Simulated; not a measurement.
## Ge, hcp: geometry optimisation

Method: DFT, RPBE, plane waves (420 eV) with PAW, scalar-relativistic. (PAW data from PBE, frozen cores regenerated.)

k-point mesh 12×12×7, Fermi-Dirac smearing 0.1 eV, no spin polarisation. Cell and atoms relax.

Starting structure:

```yaml
crystal:
  lattice:
    - [3.0076538696, 0.0, 0.0]
    - [-1.5038269348, 2.6047046568, 0.0]
    - [0.0, 0.0, 4.911498769]
  atoms:
    - { symbol: Ge, position: [0.3333333333, 0.6666666667, 0.25] }
    - { symbol: Ge, position: [0.6666666667, 0.3333333333, 0.75] }
hamiltonian:
  xc: rpbe
  pseudopotentials:
    kind: paw
    paw:
      Ge: "pseudopotentials/Ge.paw"
basis:
  ecutwfc: 420
  fft_grid_basis: typed
kpoints:
  mp_grid: { grid: [12, 12, 7], shift: [0, 0, 0] }
magnetization:
  spin_polarized: false
scf:
  occupations: { method: fermi_dirac, width: 0.1 }
relax:
  max_steps: 60
  f_tol: 0.01
  cell: {}
output:
  write_density: true
  write_potential: true
  elf: true
  volumetric_format: npy
```

What cell does the relaxation end in?

P6_3/mmc with a = 3.093 Å, c = 4.791 Å (c/a = 1.549); 19.84 Å³ per atom against 19.24 at the start (3.1 %).

How much energy does the relaxation gain?

11.1 meV per atom.

Path of the relaxation (the plane waves are chosen anew near the end, which can shift the energy a little):

```tsv
step	E − E(final) (meV/atom)	V (Å³/atom)	P (GPa)	max force (eV/Å)
0	11.09	19.238	1.80	0.000
1	2.56	19.980	-0.46	0.000
2	0.58	20.024	-0.52	0.000
3	0.15	19.873	-0.10	0.000
4	0.13	19.842	0.00	0.000
5	0.00	19.842	0.00	0.000
```

The RPBE relaxation behind this (2 atoms in its input) took 9.7 s of wall time on 2 threads (processor not recorded). The program was a development build.
